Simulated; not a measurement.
An input:

```yaml
crystal:
  lattice:
    - [3.1168762379, 0.0, 0.0]
    - [0.0, 3.1168762379, 0.0]
    - [0.0, 0.0, 3.1168762379]
  atoms:
    - { symbol: Tl, position: [0.0, 0.0, 0.0] }
hamiltonian:
  xc: revpbe
  pseudopotentials:
    kind: paw
    paw:
      Tl: "pseudopotentials/Tl.paw"
basis:
  ecutwfc: 420
  fft_grid_basis: typed
kpoints:
  mp_grid: { grid: [10, 10, 10], shift: [0, 0, 0] }
magnetization:
  spin_polarized: false
scf:
  occupations: { method: fermi_dirac, width: 0.1 }
relax:
  max_steps: 60
  f_tol: 0.01
  cell: {}
output:
  write_density: true
  write_potential: true
  elf: true
  volumetric_format: npy
```

and its output:

```
Engine: dft, aarch64-unknown-linux-gnu
Pseudopotentials: kind: paw
Pseudopotential: Tl, paw, valence charge 13, recommended cutoff 420 eV (normal) 
Functional definition: revPBE
  parameter kappa = 1.245
  parameter beta = 0.06672455060314922
  exchange = pbe_x(kappa = kappa, mu = beta*pi^2/3)
  correlation = pbe_c(beta = beta)
Crystal: 1 atoms, lattice volume = 30.280 Å³
Basis set: ecut = 420 eV, 619 PW (Γ), exchange–correlation on 48×48×48 points (8 copies of the dense FFT grid, shifted against one another)
Bands: 11, of which v1, the nominal top of the filled ones, is band 7 counted from 1 (6 counted from 0)
Symmetry: 48 space group operations
Space group: Pm-3m (ITA 221), of the structure as read, at distance tolerance 3.1e-5 Å
k-points: 56 of 1000
Non-local potential: Tl, projectors of the file, l = 0: 2, l = 1: 2, l = 2: 2, l = 3: 1
PAW form: soft (Blöchl's): semilocal exchange-correlation on the pseudo side does not see the compensation charge
PAW frozen core: Tl, regenerated for the run's functional, and the local potential with it (the file was generated under x = pbe(κ = 0.804, μ = 0.2195149727645171), c = pbe(β = 0.06672455060314922))
PAW one-centre angular grid: Tl, 590 points (default); XC on 64 Gauss nodes
Initial density: superposition of atomic densities (neutral atoms: chi_scale 0, normalization atom), corrected by the library's trained network
Initial wavefunctions: pseudopotential atomic-orbital guess
Functional: x = revpbe(κ = 1.245, μ = 0.2195149727645171), c = pbe(β = 0.06672455060314922)
SCF iter   1: F=—  HF=-11454.607322 eV  |F-HF|=—  |Δ(HF+E_count)|=         —  Δρ=1.39e-3  dr2=5.33e-4  ethr=1.77e-3  ⟨swp⟩=5.4  Hψ=3913  notcnv=0
SCF iter   2: F=—  HF=-11454.606614 eV  |F-HF|=—  |Δ(HF+E_count)|=   7.08e-4  Δρ=6.38e-4  dr2=1.15e-4  ethr=4.10e-6  ⟨swp⟩=2.4  Hψ=1409  notcnv=0
SCF iter   3: F=—  HF=-11454.606600 eV  |F-HF|=—  |Δ(HF+E_count)|=   1.36e-5  Δρ=6.79e-5  dr2=1.96e-6  ethr=8.82e-7  ⟨swp⟩=2.0  Hψ=972  notcnv=0
SCF iter   4: F=—  HF=-11454.606597 eV  |F-HF|=—  |Δ(HF+E_count)|=   2.59e-6  Δρ=2.48e-5  dr2=2.20e-7  ethr=1.51e-8  ⟨swp⟩=2.1  Hψ=956  notcnv=0
iter 5 did not close the SCF: its close was put off for the readings that it lacked (scf_convergence_deferred on its scf_iter line)
SCF iter   5: F=-11454.606597 eV  HF=-11454.606597 eV  |F-HF|=9.72e-9  |Δ(HF+E_count)|=   2.98e-8  Δρ=7.41e-6  dr2=9.13e-9  ethr=1.69e-9  ⟨swp⟩=2.1  Hψ=962  notcnv=0
SCF iter   6: F=-11454.606597 eV  HF=-11454.606597 eV  |F-HF|=4.00e-11  |Δ(HF+E_count)|=   1.15e-8  Δρ=1.12e-6  dr2=1.92e-10  ethr=7.02e-11  ⟨swp⟩=4.5  Hψ=2977  notcnv=0
SCF 1 converged in 6 iterations: F = -11454.606597 eV  dr2 = 1.92e-10
...
Initial wavefunctions: pseudopotential atomic-orbital guess (no wavefunctions were taken with the density)
iter 1 solved again at ethr=1.07e-7 eV; its pass at ethr=3.10e-3 eV (dr2=1.39e-5 eV) is discarded
SCF iter   1: F=—  HF=-11454.684325 eV  |F-HF|=—  |Δ(HF+E_count)|=         —  Δρ=2.13e-4  dr2=3.13e-6  ethr=1.07e-7  ⟨swp⟩=3.4  Hψ=5740  notcnv=0
SCF iter   2: F=—  HF=-11454.684367 eV  |F-HF|=—  |Δ(HF+E_count)|=   4.21e-5  Δρ=9.84e-5  dr2=4.84e-7  ethr=2.41e-8  ⟨swp⟩=2.0  Hψ=980  notcnv=0
SCF iter   3: F=—  HF=-11454.684373 eV  |F-HF|=—  |Δ(HF+E_count)|=   6.21e-6  Δρ=3.23e-5  dr2=4.34e-8  ethr=3.72e-9  ⟨swp⟩=3.0  Hψ=1010  notcnv=0
SCF iter   4: F=—  HF=-11454.684374 eV  |F-HF|=—  |Δ(HF+E_count)|=   1.24e-6  Δρ=3.05e-6  dr2=1.02e-9  ethr=3.34e-10  ⟨swp⟩=2.0  Hψ=986  notcnv=0
SCF iter   5: F=-11454.684374 eV  HF=-11454.684374 eV  |F-HF|=0.00e0  |Δ(HF+E_count)|=   5.38e-9  Δρ=8.90e-8  dr2=8.11e-13  ethr=1.00e-12  ⟨swp⟩=4.0  Hψ=2669  notcnv=0
SCF 5 converged in 5 iterations: F = -11454.684374 eV  dr2 = 8.11e-13
relax step   5: F+E_penalty+E_count = -11454.68437414 eV  Δ(F+E_penalty+E_count) = -9.379e-4 eV  max|allowed force component| = 0.000e0 eV/Å  Δτ_max = 0.0000 Å  P = -0.020 GPa  Ω = 36.266 Å³  stress off target by 1.95e-2 GPa  SCF on the basis re-selected at this cell (its energy is not comparable with the rows above)  (5 SCF iters)
basis re-selected at this cell: Δ(F+E_penalty+E_count) = -9.379e-4 eV, ΔP = -0.026 GPa vs the last step (what re-selecting the basis moved, of the pressure what is left beyond the Pulay correction that the steps carried, after the strain that the cell walked since its last selection, with what the two solves' SCF thresholds leave and, on support functions, any second-order correction that the steps lacked; it is no measure of the basis error at this ecutwfc). This SCF's stress stands 1.95e-2 GPa from its target on what of the cell is left free (relax.cell.stress_tol is 5.00e-2 GPa) and its largest allowed force component is 0.00e0 eV/Å (relax.f_tol is 1.00e-2 eV/Å): within both
SCF converged after 5 iterations
Free energy (F): -11454.684374 eV
Harris-Foulkes:  -11454.684374 eV  (|F-HF|=0.00e0)
Internal energy: -11454.660706 eV  (E = F + TS)
E sigma→0 (E₀):  -11454.672540 eV
Entropy (-TS):   -0.023668 eV (-23.668 meV/atom)
Fermi energy:    7.710561 eV
--- Per-component energies (eV) ---
  E_band       = -29.598351
  E_kinetic    = 332.929717
  E_local      = -1047.176729  (includes V_loc(G=0)·N_el)
  E_nonlocal   = 316.838126
  E_hartree    = 390.757333
  E_xc         = -230.448755
  E_vxc        = -141.097518  (∫ρ·V_xc dr)
  E_paw        = -10174.639525  (= ΣΔE_a)
  E_vpaw       = -272.606650  (= ΣTr[D̂ρ^β])
  E_aug_tail   = 0.000034  (compensation charges beyond the density's cutoff)
  E_ewald      = -1042.990787
  E_core_change = 0.069881  (= ΣΔE_core)
  E_smearing   = -0.023668  (= −TS)
  E_closure    = 0.000000  (closes the sum)
  Σ components = -11454.684374   (vs F -11454.684374, Δ=0.00e0)
--- Forces (eV/Å), atoms counted from 1 ---
  atom   1  Tl     0.00000000     0.00000000     0.00000000
  max |Σ_I F_I| component: 6.16e-33 eV/Å
--- Stress (GPa, compression-positive) ---
       -0.019546      -0.000000      -0.000000
       -0.000000      -0.019546       0.000000
       -0.000000       0.000000      -0.019546
  P = ⅓ Tr σ = -0.0195 GPa (-0.195 kbar)
--- Band table (eV; the first three rows and the last of 56) ---
  k-point 0: bands = ["-4.4765", "-4.4765", "-3.7236", "-3.7236", "-3.7236", "-1.3963", "13.8123", "13.8123", "13.8123", "16.2565", "17.9850"]
  k-point 1: bands = ["-4.4719", "-4.4267", "-3.7444", "-3.7444", "-3.7218", "-1.2567", "12.2262", "13.9790", "13.9790", "16.8018", "18.0431"]
  k-point 2: bands = ["-4.4598", "-4.3019", "-3.7983", "-3.7983", "-3.7173", "-0.8314", "9.8690", "14.4527", "14.4527", "17.2039", "18.2170"]
  k-point 55: bands = ["-4.2059", "-4.2059", "-4.2059", "-3.4764", "-3.4764", "6.0570", "9.4038", "9.4038", "9.4038", "14.6253", "14.9678"]
--- Relaxed structure (4 steps of the walk, 4 accepted, 1 SCFs on fresh bases) ---
  F+E_penalty+E_count = -11454.68437414 eV   max|allowed force component| = 0.000e0 eV/Å   (the final SCF, on the basis selected at the relaxed cell)
  cell:  # Å, volume = 36.2659 Å³
    - [3.3100374595263378, -1.4765462906968807e-33, -6.419766481290785e-35]
    - [-1.4765462906968807e-33, 3.3100374595263378, 0.0]
    - [-6.419766481290785e-35, 0.0, 3.3100374595263378]
  atoms:
    - { symbol: Tl, position: [0.0, 0.0, 0.0] }
```

Timing: the revPBE relaxation behind this needed 5.1 s of wall time on 2 threads of Arm Neoverse N1. The host was shared, so the time is rough. The program was a development build.
